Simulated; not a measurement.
The elements of this relaxed trial crystal are hidden behind letters.

```
lattice vectors (Å)
   0.0000    3.6421    3.6421
   3.6421    0.0000    3.6421
   3.6421    3.6421    0.0000
fractional positions
X 0.2500 0.2500 0.2500
X 0.7500 0.7500 0.7500
X 0.5000 0.5000 0.5000
Z 0.0000 0.0000 0.0000
```

These are results of DFT PBE, scalar-relativistic, plane waves, PAW, not measurements. Cutoff 420 eV, Γ-centred 12×12×12 mesh (4-atom cell), Gaussian smearing of 0.10 eV, no spin polarisation.

```
Space group                                 : Fm-3m (No. 225)
Conventional cell                           : a = 7.284 Å
Volume per atom                             : 24.16 Å³
Density                                     : 7.44 g/cm³
Formation energy                            : +0.06 eV/atom
Gap on the 12×12×12 mesh of the 4-atom cell : 0 eV (a metal)
```

Energies are uncorrected and count from the elements' standard states at the same level.

Question: X is a lanthanide and Z is a p-block element of period 2. Which elements are they?

Answer: X = La, Z = O, so the formula is La3O, here in the BiF3 (D0_3) type. Density times volume gives a mean mass of 7.44 × 24.16/1.6605 = 108.3 u per atom, and this set has 108.2 u. La on a site of symmetry -43m has 4 La at 3.15 Å, 4 O at 3.15 Å and 6 La at 3.64 Å; around La on a site of symmetry m-3m lie 8 La at 3.15 Å and 6 O at 3.64 Å; O has 8 La at 3.15 Å and 6 La at 3.64 Å. Other sets within the hints have nearly the same mass, so mass alone doesn't settle it; this one was computed.

An odd number of electrons in the primitive cell allows no gap without spin; a larger cell or a magnetic state could open one. The cell is a metal run without spin; a magnetic state may lie lower. Symmetry constrained the relaxation, so the result can be a saddle point. Another cell of La3O relaxed alike, in P6_3/mcm, lies 1.34 eV/atom lower, so this cell isn't the stable form at this level.

Wall time of the runs, where recorded: PBE single point (4 atoms), 1.1 s; PBE cell relaxation (3 runs, 4 to 8 atoms), 2.6 s to 2.2 min each. They ran on one thread of Intel Xeon 6975P-C (Granite Rapids). Launch command: `dft run input.yaml --threads 1 --pin off --max-ram 2560MiB --backend cpu --events-out ev --progress --plain --runs-dir out`. Each time covers all that its run computed. The hosts were shared, so the times are rough. The program was a development build.
